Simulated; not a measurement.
# Sc: the change of pressure and energy above lowest point with volume per atom

Results calculated with a development build, not measured. Equation of state of a cubic crystal from periodic Kohn-Sham density functional theory without spin; pressure corrected for the finite basis.

Cell of the first row (space group Im-3m, No. 229):
```
Sc
1.0
     -1.8016     1.8016     1.8016
      1.8016    -1.8016     1.8016
      1.8016     1.8016    -1.8016
Sc
1
Direct
  0.00000 0.00000 0.00000
```

Settings of every row: formula Sc; structure type bcc; functional PBE; spin treatment none; k mesh 21x21x21; occupation method fermi-dirac; occupation width 0.061225619 eV; wave cutoff 700 eV; datasets hard PAW; density cutoff ratio 4.

Limits: a cubic model structure, not a phase known at ambient conditions; no spin polarisation, a magnetic state may lie lower; the SCF threshold is loose for a stress in some rows.

| row | volume per atom (Å³) | pressure (GPa) | energy above lowest point (meV/atom) |
| --- | --- | --- | --- |
| 1 | 23.391 | 3.624 | 16.18 |
| 2 | 23.889 | 2.313 | 6.99 |
| 3 | 24.387 | ? | ? |
| 4 | 24.884 | 0.003 | 0 |
| 5 | 25.382 | -1.014 | 1.59 |
| 6 | 25.88 | -1.947 | 6.21 |
| 7 | 26.377 | -2.804 | 13.61 |

Question: what pressure and energy above lowest point should row 3 give?

Worked fit of pressure. Take u = (V_r/V)^(2/3) − 1 with V_r = 25.133 Å³ an atom, which is twice the finite (Eulerian) strain; such expansions in the strain, on which the Birch-Murnaghan equation of state is built, carry the rest volume and the bulk modulus. The shown rows have u = 0.04905, 0.03442, 0.00666, -0.00655, -0.01934, -0.03169. Least squares give pressure = −0.516 + 76.978 × u + 151.37 × u² GPa; a straight line predicts inner rows, each left out in turn, worse (root mean square 0.095 against 0.00091 GPa). The rows lie off it by 0.000, 0.000, 0.000, 0.000, 0.001, -0.001. The pressure vanishes at u = 0.0066, or V = 24.89 Å³ an atom, and there the bulk modulus at fixed shape and fractions is B = −V dP/dV = (2/3)(1 + u) dP/du = 53 GPa. The withheld row has u = 0.02029, so the fit gives −0.516 + 76.978 × (0.02029) + 151.37 × (0.02029)² = 1.108 GPa.

The calculation gave 1.109 GPa. The fit lies 0.001 GPa (0.016 % of the column's range) below it, one unit of the last digit.

Worked fit of energy above lowest point. Take u = (V_r/V)^(2/3) − 1 with V_r = 25.133 Å³ an atom, which is twice the finite (Eulerian) strain; such expansions in the strain, on which the Birch-Murnaghan equation of state is built, carry the rest volume and the bulk modulus. The shown rows have u = 0.04905, 0.03442, 0.00666, -0.00655, -0.01934, -0.03169. Least squares give energy above lowest point = 0.398 − 121.1 × u + 9213.4 × u² − 3775 × u³ meV/atom; a parabola predicts inner rows, each left out in turn, worse (root mean square 0.076 against 0.005 meV/atom). All shown rows lie on it to the printed digit. Its lowest point lies at u = 0.0066, or V = 24.89 Å³ an atom, and the curvature there gives the bulk modulus at fixed shape and fractions, B = (4/9)(1 + u)² E″(u)/V = 53 GPa. The withheld row has u = 0.02029, so the fit gives 0.398 − 121.1 × (0.02029) + 9213.4 × (0.02029)² − 3775 × (0.02029)³ = 1.70 meV/atom.

The calculation gave 1.7 meV/atom. The fit meets it to the printed digit.
